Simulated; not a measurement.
All numbers below come from DFT PBE, scalar-relativistic, plane waves, PAW. All cells share a 420 eV cutoff and Γ-centred k meshes spaced at most about 0.3 Å⁻¹ (about 0.25 or finer for metals, 2π included). Spin is collinear in cells that carry moments; the others ran without spin or lost their moments.

All energies are static (0 K, no zero-point motion).

Compare these two cells of TiWSe₃, each relaxed at this level.

A. (parallel moments up to 2.1 μB)

```yaml
crystal:
  lattice:
    - [4.93319, 0.00000, 0.00000]
    - [0.00000, 4.93319, 0.00000]
    - [0.00000, 0.00000, 4.93319]
  atoms:
    - { symbol: Ti, position: [0.50000, 0.50000, 0.50000] }
    - { symbol: Se, position: [0.00000, 0.00000, 0.50000] }
    - { symbol: Se, position: [0.50000, 0.00000, 0.00000] }
    - { symbol: Se, position: [0.00000, 0.50000, 0.00000] }
    - { symbol: W, position: [0.00000, 0.00000, 0.00000] }
```

B. (no moments)

```yaml
crystal:
  lattice:
    - [4.79229, 0.00000, 0.00000]
    - [0.00000, 4.79229, 0.00000]
    - [0.00000, 0.00000, 4.79229]
  atoms:
    - { symbol: Ti, position: [0.00000, 0.00000, 0.00000] }
    - { symbol: W, position: [0.50000, 0.50000, 0.50000] }
    - { symbol: Se, position: [0.50000, 0.00000, 0.00000] }
    - { symbol: Se, position: [0.00000, 0.50000, 0.00000] }
    - { symbol: Se, position: [0.00000, 0.00000, 0.50000] }
```

**Question.** Which arrangement of the elements on these sites is preferred, and by what margin?

**Answer.** A is lower, by 0.41 eV/atom. The two share one framework of sites and differ in which element sits where. A has the cubic perovskite type, space group Pm-3m (No. 221), 24.0 Å³/atom and no gap on its mesh; B has the cubic perovskite type, space group Pm-3m (No. 221), 22.0 Å³/atom and no gap. Counting Se atoms around Ti and W (those within 1.25 times the shortest such distance or 1.15 times the sum of covalent radii, 1.27 where that leaves under three; the shortest distance is added where it exceeds 1.18 times the sum of covalent radii), A has Ti 12 from 3.5 Å, W 6 and B has Ti 6, W 12 from 3.4 Å. Their magnetic states differ too, which can make part of the margin. The lower one is the more open, so pressure narrows the difference. Even the lower one lies +0.45 eV/atom against the reference forms of the elements (uncorrected), so neither is stable at this level. In A, around Ti lie 12 Se at 3.49 Å; Se has 2 W at 2.47 Å, 4 Ti at 3.49 Å and 8 Se at 3.49 Å; W is surrounded by 6 Se at 2.47 Å. In B, Ti is surrounded by 6 Se at 2.40 Å; W has 12 Se at 3.39 Å; Se has 2 Ti at 2.40 Å, 4 W at 3.39 Å and 8 Se at 3.39 Å. Both come from invented guesses. The lowest form computed isn't among them: it has space group P4mm (No. 99), 23.5 Å³/atom and lies 0.43 eV/atom below the best shown.

Spin–orbit coupling, which can matter for W, is left out. The magnetic state reached may not be the lowest.
